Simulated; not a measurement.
# GeBr2: the cost of one run

Code: an electronic-structure code. PAW datasets, plane waves, zero pressure. No spin polarisation and no zero-point or thermal motion; the cell was built from a prototype and may be hypothetical.

### Step 1. The cell

In-plane lattice: a = 3.517 Å, b = 3.517 Å, γ = 120.0°; thickness between the outer nuclei 2.86 Å. Around Ge lie 6 Br at 2.48 Å; around Br lie 3 Ge at 2.48 Å.

Coordinates:

```
CELL_PARAMETERS angstrom
3.51665 0.00000 0.00000
-1.75833 3.04551 0.00000
0.00000 0.00000 18.00000
ATOMIC_POSITIONS crystal
Ge 0.00000 0.00000 0.50000
Br 0.33333 0.66667 0.57939
Br 0.66667 0.33333 0.42061
```
Two periodic directions, a and b.

### Step 2. PBE: cell and atoms

Input file input.yaml:

```yaml
crystal:
  lattice:
    - [3.5166513, 0.0, 0.0]
    - [-1.75832565, 3.0455093621, 0.0]
    - [0.0, 0.0, 18.0]
  atoms:
    - { symbol: Ge, position: [0.0, 0.0, 0.5] }
    - { symbol: Br, position: [0.3333333333, 0.6666666667, 0.5793860642] }
    - { symbol: Br, position: [0.6666666667, 0.3333333333, 0.4206139358] }
  periodic: [true, true, false]
kpoints:
  mp_grid: { grid: [12, 12, 1] }
hamiltonian:
  xc: pbe
scf:
  occupations: { method: fermi_dirac, width: 0.02 }
relax:
  f_tol: 0.005
  cell: {}
```

What time and memory should one allow on 1 × NVIDIA H100 80GB HBM3 with 2 threads of AMD EPYC 7R13 (Zen 3), shared host?

About 57 s, with a peak of 1.1 GiB on the host.
